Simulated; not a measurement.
ThS in the zincblende structure

Method: r²SCAN, scalar-relativistic; no spin polarisation; PAW, 500 eV, Γ-centred 10×10×10 mesh, 0.05 eV Gaussian smearing. The datasets are the program's generated set soft_2.

```
CELL_PARAMETERS angstrom
0.00000 3.18705 3.18705
3.18705 0.00000 3.18705
3.18705 3.18705 0.00000
ATOMIC_POSITIONS crystal
Th 0.00000 0.00000 0.00000
S 0.25000 0.25000 0.25000
```

The start was a prototype's sites filled with these elements. The Crystallography Open Database lists the compound in space group Fm-3m (rock salt), so this is a trial structure.

The cell has space group F-43m (read at 0.01 Å). In it the stress is -0.02, -0.02, -0.02, 0.00, 0.00, 0.00 GPa and the largest force component 0.000 eV/Å. Each change below starts from this cell, without further relaxation. Stress is in GPa, positive in compression, in the order xx, yy, zz, yz, xz, xy; energies are counted from the cell above.

One atom was moved along a Cartesian axis, and these forces appeared. Which atom, and about how far?
```
atom  Fx (eV/Å)     Fy     Fz
 Th1      0.250  0.000  0.000
  S2     -0.250  0.000  0.000
```

Atom 2 (S) is moved by 0.05 Å along x; the energy changes by 6.3 meV per cell. Moving the other atom the opposite way is the same thing.

A single strain component, atoms carried along, gave the stress 1.26, 1.92, 1.26, 0.00, 0.00, 0.00. Which component, and about how large?

An engineering strain of -2 % in yy; the energy changes by 7.6 meV per cell.

All atoms and the cell are disturbed at random:
```xyz
2
Lattice="0.0004 3.1653 3.1727 3.2000 0.0197 3.1534 3.1991 3.1450 0.0207" Properties=species:S:1:pos:R:3 pbc="T T T"
Th   -0.0328   -0.0526   -0.0451
S     1.6327    1.6351    1.6318
```
Give the energy change, the stress and the forces.

68.4 meV per cell; stress 1.86, 2.06, 2.10, -1.98, -2.48, -1.97 GPa. The gap on the mesh goes from 0.05 eV (close to the smearing width) to zero (metallic).
```tsv
atom	Fx (eV/Å)	Fy	Fz
Th1	0.355	0.446	0.345
S2	-0.355	-0.446	-0.345
```

Scalar-relativistic only: spin–orbit splittings of the heavy atoms' levels are missing.

Run times: 4 timed runs behind this (r2SCAN single point; inputs of 2 atoms) took 12 to 49 s of wall time each, on 2 threads (processor not recorded). The program was a development build.
